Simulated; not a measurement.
Si started on a Li site in rocksalt LiF, 64 atoms, charge 0

All numbers come from an electronic-structure code (PAW, plane waves, no spin–orbit coupling) at the single k point (¼, ¼, ¼) without its symmetry partners. The atoms were relaxed with PBEsol in a fixed cell; other functionals are single points on those atoms unless said otherwise. The valence top and gap of the host come from its small cell on a dense mesh, with the band extrema sought between the mesh points, lined up by the mean potential, PBEsol gap 9.05 eV, HSE06 gap 11.54 eV.

Cell: a = 8.015 Å, b = 8.015 Å, c = 8.015 Å, α = 90.00°, β = 90.00°, γ = 90.00°.

Nearest atoms after relaxation, from the placed atom (for vacancies from the middle of the vacant sites): F at 2.02 Å, F at 2.02 Å, F at 2.05 Å, F at 2.31 Å, Li at 2.55 Å, F at 2.59 Å, F at 2.59 Å, Li at 2.74 Å.

Chemical potentials μ are those of reference phases of the elements at zero temperature by the same functional (the usual solids, diamond for C, grey Sn, and the molecules H2, N2, O2, F2, Cl2, Br2 and S8).

| functional | E(defect) − E(host) − Σ nμ + q·E_VBM (eV) | monopole (eV) | alignment (eV) | formation energy at E_F = VBM (eV) | moment (μB) | wall time, shared host |
| --- | --- | --- | --- | --- | --- | --- |
| PBEsol | 8.16 | 0.00 | 0.00 | 8.16 | 1.0 | 60 s on NVIDIA H100 (relaxation) |
| HSE06 | 8.85 | 0.00 | 0.00 | 8.85 | 1.0 | 32 s on NVIDIA H100 |

HSE06 one-electron levels near the gap (the ten most localised at most), from the host's valence top:

```csv
level (eV),spin,filling,atoms sharing it,element of the atom with most weight
3.68,up,1.00,4.5,Si
4.45,down,1.00,3.9,Si
7.12,up,1.00,3.7,Si
9.72,down,0.00,4.4,Si
10.24,up,0.00,4.9,Si
10.60,down,0.00,5.0,Si
10.96,up,0.00,5.1,Si
11.18,down,0.00,5.4,Si
```

All elements are taken at their own reference at once; growth conditions shift these energies, within the limits that competing phases set.

One k point and a cell of this size can leave errors of several tenths of an eV in such numbers.
